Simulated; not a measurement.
Input

```yaml
crystal:
  lattice:
    - [0.0, 3.5178122041, 3.5178122041]
    - [3.5178122041, 0.0, 3.5178122041]
    - [3.5178122041, 3.5178122041, 0.0]
  atoms:
    - { symbol: Tl, position: [0.125, 0.125, 0.125] }
    - { symbol: Tl, position: [0.875, 0.875, 0.875] }
hamiltonian:
  xc: pbe
  pseudopotentials:
    kind: paw
    paw:
      Tl: "pseudopotentials/Tl.paw"
basis:
  ecutwfc: 420
  fft_grid_basis: typed
kpoints:
  mp_grid: { grid: [13, 13, 13], shift: [0, 0, 0] }
magnetization:
  spin_polarized: false
scf:
  occupations: { method: fermi_dirac, width: 0.1 }
output:
  stress: true
```

Terminal output

```
Engine: dft, x86_64-unknown-linux-gnu
Pseudopotentials: kind: paw
Pseudopotential: Tl, paw, valence charge 13, recommended cutoff 420 eV (normal) 
Functional definition: PBE
  parameter kappa = 0.804
  parameter beta = 0.06672455060314922
  exchange = pbe_x(kappa = kappa, mu = beta*pi^2/3)
  correlation = pbe_c(beta = beta)
Crystal: 2 atoms, lattice volume = 87.066 Å³
Basis set: ecut = 420 eV, 1687 PW (Γ)
Bands: 17, of which v1, the nominal top of the filled ones, is band 13 counted from 1 (12 counted from 0)
Symmetry: 48 space group operations
Space group: Fd-3m (ITA 227), of the structure as read, at distance tolerance 4.4e-5 Å
k-points: 84 of 2197
Non-local potential: Tl, projectors of the file, l = 0: 2, l = 1: 2, l = 2: 2, l = 3: 1
PAW form: soft (Blöchl's): semilocal exchange-correlation on the pseudo side does not see the compensation charge
PAW one-centre angular grid: Tl, 590 points (default); XC on 64 Gauss nodes
Initial density: superposition of atomic densities (neutral atoms: chi_scale 0, normalization atom), corrected by the library's trained network
Initial wavefunctions: pseudopotential atomic-orbital guess
Functional: x = pbe(κ = 0.804, μ = 0.2195149727645171), c = pbe(β = 0.06672455060314922)
SCF iter   1: F=—  HF=-22887.578264 eV  |F-HF|=—  |Δ(HF+E_count)|=         —  Δρ=1.34e-3  dr2=2.54e-3  ethr=1.77e-3  ⟨swp⟩=5.7  Hψ=7177  notcnv=0
SCF iter   2: F=—  HF=-22887.577735 eV  |F-HF|=—  |Δ(HF+E_count)|=   5.29e-4  Δρ=6.93e-4  dr2=4.43e-4  ethr=9.78e-6  ⟨swp⟩=2.0  Hψ=3266  notcnv=0
SCF iter   3: F=—  HF=-22887.577842 eV  |F-HF|=—  |Δ(HF+E_count)|=   1.06e-4  Δρ=4.25e-4  dr2=2.19e-4  ethr=1.71e-6  ⟨swp⟩=2.0  Hψ=2517  notcnv=0
SCF iter   4: F=—  HF=-22887.577789 eV  |F-HF|=—  |Δ(HF+E_count)|=   5.23e-5  Δρ=7.42e-5  dr2=4.35e-6  ethr=8.43e-7  ⟨swp⟩=2.0  Hψ=2519  notcnv=0
SCF iter   5: F=—  HF=-22887.577792 eV  |F-HF|=—  |Δ(HF+E_count)|=   3.01e-6  Δρ=9.60e-6  dr2=5.19e-8  ethr=1.67e-8  ⟨swp⟩=2.0  Hψ=2538  notcnv=0
SCF iter   6: F=-22887.577793 eV  HF=-22887.577793 eV  |F-HF|=5.82e-9  |Δ(HF+E_count)|=   4.45e-7  Δρ=1.21e-6  dr2=1.25e-9  ethr=2.00e-10  ⟨swp⟩=2.0  Hψ=5176  notcnv=0
SCF 1 converged in 6 iterations: F = -22887.577793 eV  dr2 = 1.25e-9
SCF converged after 6 iterations
Free energy (F): -22887.577793 eV
Harris-Foulkes:  -22887.577793 eV  (|F-HF|=5.82e-9)
Internal energy: -22887.521239 eV  (E = F + TS)
E sigma→0 (E₀):  -22887.549516 eV
Entropy (-TS):   -0.056554 eV (-28.277 meV/atom)
Fermi energy:    5.446205 eV
--- Per-component energies (eV) ---
  E_band       = -113.295037
  E_kinetic    = 666.280077
  E_local      = -2486.724545  (includes V_loc(G=0)·N_el)
  E_nonlocal   = 634.107215
  E_hartree    = 950.731392
  E_xc         = -460.034733
  E_vxc        = -282.368416  (∫ρ·V_xc dr)
  E_paw        = -20328.650355  (= ΣΔE_a)
  E_vpaw       = -546.053269  (= ΣTr[D̂ρ^β])
  E_aug_tail   = 0.000067  (compensation charges beyond the density's cutoff)
  E_ewald      = -1863.230357
  E_smearing   = -0.056554  (= −TS)
  E_closure    = 0.000000  (closes the sum)
  Σ components = -22887.577793   (vs F -22887.577793, Δ=0.00e0)
--- Stress (GPa, compression-positive) ---
        0.558824      -0.000000       0.000000
        0.000000       0.558824       0.000000
        0.000000       0.000000       0.558824
  P = ⅓ Tr σ = 0.5588 GPa (5.588 kbar)
```

Run time: the PBE equation of state behind this (2 atoms in its input) took 13 s of wall time on one thread (processor not recorded). The program was a development build.
